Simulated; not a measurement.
Structure optimisation: cobalt, simple cubic

Level of theory: DFT, revPBE, plane waves (420 eV) with PAW, scalar-relativistic. (PAW data from PBE, frozen cores regenerated.)

k-point mesh 14×14×14, Fermi-Dirac smearing 0.1 eV, no spin polarisation. Cell and atoms relax.

Starting structure:

```
Co
1.0
     2.28685    0.00000    0.00000
     0.00000    2.28685    0.00000
     0.00000    0.00000    2.28685
Co
1
Direct
  0.00000 0.00000 0.00000
```

Task: What cell does the relaxation end in?

Result: Pm-3m with a = 2.300 Å; 12.17 Å³ per atom against 11.96 at the start (1.7 %).

Task: How much energy does the relaxation gain?

Result: 1.9 meV per atom.

Spin polarisation is off here; a magnetic state may lie lower.

Time and hardware: the revPBE relaxation behind this took 6.4 s (wall time) on 2 threads of Arm Neoverse N1. The host was shared with other jobs. The program was a development build.
